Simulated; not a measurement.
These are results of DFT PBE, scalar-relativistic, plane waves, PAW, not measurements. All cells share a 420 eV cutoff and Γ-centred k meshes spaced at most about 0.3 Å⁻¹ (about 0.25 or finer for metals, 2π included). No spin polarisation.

All energies are static (0 K, no zero-point motion).

Problem. Order these relaxed structures of Zr₃SeS₂ by energy, lowest first, with the energy over the lowest of them.
A.

```xyz
6
Lattice="3.2695 0.0000 0.0000 0.0000 3.2695 0.0000 0.0000 0.0000 9.8177" Properties=species:S:1:pos:R:3 pbc="T T T"
Zr    1.6348    1.6348    1.6994
Zr    1.6348    1.6348    4.9089
Zr    1.6348    1.6348    8.1183
Se    0.0000    0.0000    0.0000
S     0.0000    0.0000    3.3003
S     0.0000    0.0000    6.5174
```

B.

```xyz
6
Lattice="3.5126 0.0000 0.0000 -1.7563 3.0420 0.0000 0.0000 0.0000 10.4595" Properties=species:S:1:pos:R:3 pbc="T T T"
Zr    1.7563    1.0140    1.8594
Zr    1.7563    1.0140    8.6001
Zr    0.0000    0.0000    5.2297
Se    0.0000    0.0000    0.0000
S     0.0000    2.0280    3.5631
S     0.0000    2.0280    6.8964
```

C.

```xyz
6
Lattice="6.3632 0.0000 0.0000 -3.1816 5.5107 0.0000 0.0000 0.0000 3.6024" Properties=species:S:1:pos:R:3 pbc="T T T"
Zr    3.1816    0.0000    1.8012
Zr    1.5908    2.7553    1.8012
Zr   -1.5908    2.7553    1.8012
Se    0.0000    0.0000    0.0000
S     3.1816    1.8369    0.0000
S     0.0000    3.6738    0.0000
```

D.

```xyz
6
Lattice="3.1189 -5.6648 0.0000 3.1189 5.6648 0.0000 0.0000 0.0000 3.8532" Properties=species:S:1:pos:R:3 pbc="T T T"
Zr    1.5594    2.8324    0.0000
Zr    1.5594   -2.8324    0.0000
Zr    3.1189    0.0000    1.9266
Se    0.0000    0.0000    1.9266
S     3.1189    2.4764    1.9266
S     3.1189   -2.4764    1.9266
```

Solution. B (0 meV/atom), A (103 meV/atom), C (500 meV/atom), D (672 meV/atom). Forms: B P-6m2; A P4/mmm; C P6/mmm; D Cmmm. Counting S or Se atoms around Zr (for each partner element, those within 1.25 times its shortest distance or 1.15 times the sum of covalent radii, where it is the nearest in units of that sum or under 1.3; a plus sign parts groups by distance over the sum of covalent radii; a slash parts the counts of unlike sites): B has Zr 6; A has Zr 8; C has Zr 4+4; D has Zr 2+2/4+4. All come from invented guesses. Shaken at random and relaxed again, B came back.

Cells without such a test can be saddle points. Some types were kept out of the candidates beforehand, so the set may lack a known form.
